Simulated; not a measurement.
**AlGaAs2: how the settings move a single-point run**

How sensitive is a single-point run of AlGaAs2 to its settings? A reference run comes first, then four runs with altered input. The cell is built on a prototype (ordering on rocksalt) and needn't be the phase found in nature.

Program: an electronic-structure code. Level of theory: reference: DFT, HSE06, plane waves, PAW. These are calculated values, not measurements.

**1. The structure to begin with**

Symmetry: R-3m, No. 166, trigonal system. The conventional cell has a = 3.717 Å, b = 3.717 Å, c = 18.707 Å, α = 90.00°, β = 90.00°, γ = 120.00°. Al (site symmetry -3m) is surrounded by 6 As at 2.63 Å. Ga (site symmetry -3m) has 6 As at 2.68 Å in its first shell of neighbours. As (site symmetry 3m) has 3 Al at 2.63 Å and 3 Ga at 2.68 Å in its first shell of neighbours.

Structure file:

```
CELL_PARAMETERS angstrom
1.85843 1.07296 6.23564
-1.85843 1.07296 6.23564
0.00000 -2.14593 6.23564
ATOMIC_POSITIONS crystal
Al 0.00000 0.00000 0.00000
Ga 0.50000 0.50000 0.50000
As 0.25225 0.25225 0.25225
As 0.74775 0.74775 0.74775
```

**2. The reference run**

File input.yaml:

```yaml
crystal:
  lattice:
    - [1.8584258963, 1.0729626915, 6.2356433369]
    - [-1.8584258963, 1.0729626915, 6.2356433369]
    - [0.0, -2.145925383, 6.2356433369]
  atoms:
    - { symbol: Al, position: [1.0, 0.0, 0.0] }
    - { symbol: Ga, position: [0.5, 0.5, 0.5] }
    - { symbol: As, position: [0.2522549748, 0.2522549748, 0.2522549748] }
    - { symbol: As, position: [0.7477450252, 0.7477450252, 0.7477450252] }
kpoints:
  mp_grid: { grid: [4, 4, 4] }
hamiltonian:
  xc: hse06
scf:
  occupations: { method: fermi_dirac, width: 0.02 }
  n_extra_bands: 5
output:
  forces: true
  stress: true
  eigenvalues: true
```

On the command line:

```console
dft run input.yaml --threads 4 --pin off --max-ram 3686MiB --backend cpu --events-out ev --progress --plain --runs-dir out
```

**3. Changing settings: xc r2scan**

Changes to input.yaml since step 2:

```diff
@@ -13,3 +13,3 @@
 hamiltonian:
-  xc: hse06
+  xc: r2scan
 scf:
```

**4. Changing settings: exchange pbe, correlation pbe, coeff 0.4**

Changes to input.yaml since step 2:

```diff
@@ -13,3 +13,3 @@
 hamiltonian:
-  xc: hse06
+  xc: { exchange: pbe, correlation: pbe, exx: { coeff: 0.4 } }
 scf:
```

**5. Changed: exchange pbe, correlation pbe, coeff 0.1, omega 0.1**

Changes to input.yaml since step 2:

```diff
@@ -13,3 +13,3 @@
 hamiltonian:
-  xc: hse06
+  xc: { exchange: pbe, correlation: pbe, exx: { coeff: 0.1, omega: 0.1 } }
 scf:
```

**6. Changed: occupations.method methfessel_paxton, occupations.width 0.2**

Changes to input.yaml since step 2:

```diff
@@ -15,3 +15,3 @@
 scf:
-  occupations: { method: fermi_dirac, width: 0.02 }
+  occupations: { method: methfessel_paxton, width: 0.2 }
   n_extra_bands: 5
```

Before running it: what results should come out? Wanted: for each run, ending; energy change; pressure; gap; force.

The runs gave:

```tsv
run	ending	energy change	pressure (GPa)	gap (eV)	force (eV/Å)	cycles	time
reference	converged	0	-0.2	0.00	0.30	21	30 s
1: xc r2scan	converged	not comparable	0.1	0.00	0.26	8	3.2 s
2: exchange pbe, correlation pbe, coeff 0.4	converged	not comparable	-1.9	0.00	0.24	48	43 s
3: exchange pbe, correlation pbe, coeff 0.1, omega 0.1	converged	not comparable	1.3	0.00	0.29	25	30 s
4: occupations.method methfessel_paxton, occupations.width 0.2	converged	+0.4 meV/atom (σ→0)	-0.2	0.00	0.30	27	34 s
```

Residual by cycle in the longest SCF loop of each run; runs are numbered as in the table. The quantity is the density residual dr2, in eV.

```tsv
cycle	reference	run 1	run 2	run 3	run 4
1	0.0176	0.0501	3.7e-5	0.0179	0.0162
2	0.00777	0.0154	3.0e-5	0.00805	0.00714
3	7.6e-4	0.00247	3.0e-5	5.6e-4	7.3e-4
5	2.9e-5	3.3e-5	2.9e-6	2.6e-5	2.4e-5
6	5.0e-6	2.6e-6	2.6e-6	5.2e-6	3.8e-6
7	9.9e-7	1.5e-7	2.6e-6	1.0e-6	9.6e-7
8	1.1e-7	1.2e-8	8.7e-7	1.2e-7	8.1e-8
9	6.1e-9	-	8.3e-7	8.7e-9	4.7e-9
10	3.0e-10	-	3.0e-7	5.7e-10	2.9e-10
12	-	-	6.3e-8	-	-
13	-	-	8.4e-10	-	-
14	-	-	3.4e-11	-	-
```

What this shows: «occupations.method methfessel_paxton, occupations.width 0.2» moves the energy by +0.4 meV/atom. Of the variants the dearest is «exchange pbe, correlation pbe, coeff 0.4» (43 s), the cheapest «xc r2scan» (3.2 s), on a shared host.

Time and hardware: 5 timed runs behind this (inputs of 4 atoms) needed 3.2 to 43 s of wall time each (median 30 s), on 4 threads of Arm Neoverse N1. Among them: HSE06 single point, 30 s. The machines were shared with other jobs. The program was a development build.
